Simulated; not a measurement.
CsCl, NiAs type, relaxed with r2SCAN: it is hexagonal, P6_3/mmc (No. 194); conventional cell a = 4.817 Å, c = 8.514 Å, 42.77 Å³ an atom. Cs is surrounded by 6 Cl at 3.50 Å; Cl is surrounded by 6 Cs at 3.50 Å. One-shot G0W0@PBE on a 6×6×2 mesh (contour deformation, no spin-orbit coupling), from a PBE gap of 4.852 eV over the mesh points (the G0W0 gap is indirect on the mesh); the number N of bands summed and the screening cutoff rise together. Values at 0 K without nuclear motion; spin polarisation is off, and the phase may be a hypothetical one.

```
  N  cutoff (eV)  1000/N  G0W0 gap (eV)
404          100   2.475          7.204
954          180   1.048          7.377
```

**Lay a straight line in 1000/N through these rows.** The slope is -0.1212 eV per unit of 1000/N and the intercept 7.504 eV.

**Predict the gap at N = 1836 (260 eV).** 7.504 + (-0.1212) × 0.545 = 7.438 eV; the run gives 7.455 eV, +0.017 eV from the line.

**With that run's result added, what limit do the last two rows suggest?** Their slope is (7.455 − 7.377)/(0.545 − 1.048) = -0.1551, which meets 1/N = 0 at 7.54 eV, against 7.504 eV from the first line. The slope steepens, so 1/N isn't yet asymptotic and the true limit probably lies higher still; the k mesh isn't extrapolated.

Spin-orbit coupling is left out.

Timing: 3 timed runs behind this (inputs of 4 atoms) took 45 s to 8.6 min of wall time each, on one NVIDIA H100 GPU, with 2 threads of AMD EPYC 7R13 (Zen 3). The hosts were shared with other jobs. The program was a development build.
